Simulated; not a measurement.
The calculation used an electronic-structure code, DFT PBE, scalar-relativistic, plane waves, PAW. All cells share a 420 eV cutoff and Γ-centred k meshes spaced about 0.3 Å⁻¹ or finer (0.25 for metals, 2π included). No spin polarisation.

Temperature and zero-point effects are left out.

Compare these two cells of Be3ZnSe, each relaxed at this level.

A.

```
Be Zn Se
1.0
    -1.72927    1.72927    5.65721
     1.72927   -1.72927    5.65721
     1.72927    1.72927   -5.65721
Be Zn Se
3 1 1
Direct
  0.73008 0.23008 0.50000
  0.23008 0.73008 0.50000
  0.60167 0.60167 0.00000
  0.07504 0.07504 0.00000
  0.36312 0.36312 0.00000
```

B.

```
Be Zn Se
1.0
     3.66218    0.00000    0.00000
    -1.83109    3.17154    0.00000
     0.00000    0.00000   11.97194
Be Zn Se
6 2 2
Direct
  0.66667 0.33333 0.08834
  0.66667 0.33333 0.48076
  0.66667 0.33333 0.68508
  0.00000 0.00000 0.35869
  0.00000 0.00000 0.73193
  0.33333 0.66667 0.63695
  0.00000 0.00000 0.54858
  0.33333 0.66667 0.82503
  0.66667 0.33333 0.28390
  0.33333 0.66667 0.03274
```

Question: Which form is favoured at zero pressure, and by what margin per atom?

Answer: B is lower, by 168 meV/atom. A has space group I4mm (No. 107), 13.5 Å³/atom and no gap on its mesh; B has space group P3m1 (No. 156), 13.9 Å³/atom and no gap. Counting Be or Zn atoms around Se (for each partner element, those within 1.25 times its shortest distance or 1.15 times the sum of covalent radii, where it is the nearest in units of that sum or under 1.3; a plus sign parts groups by distance over the sum of covalent radii; a slash parts the counts of unlike sites), A has Se 4+1 and B has Se 4/5. In A, around Be on a site of symmetry 2mm lie 2 Be at 2.26 Å, 2 Se at 2.29 Å, 4 Be at 2.45 Å and 2 Zn at 2.46 Å; Zn has 8 Be at 2.46 Å; Se is surrounded by 4 Be at 2.29 Å and 1 Be at 2.70 Å; 1 more site not described. In B, Be on its first site has 4 Se at 2.22–2.34 Å; around Zn on its first site lie 8 Be at 2.20–2.36 Å and 3 Be at 2.67 Å; Se on its first site has 5 Be at 2.30–2.36 Å; 7 more sites not described. Both come from trial cells of a structure search.

With atoms moved at random, B came back. A had no clear such test and can be a saddle point.

Of two of the runs behind this (PBE cell relaxation; inputs of 5 to 10 atoms), the shorter took 5.4 min of wall time and the longer 7.8 min, on one thread of AMD EPYC 7R43 (Zen 3). Launch command: `dft run input.yaml --threads 1 --pin off --max-ram 2560MiB --backend cpu --events-out ev --progress --plain --runs-dir out`. The hosts were shared with other jobs. The program was a development build.
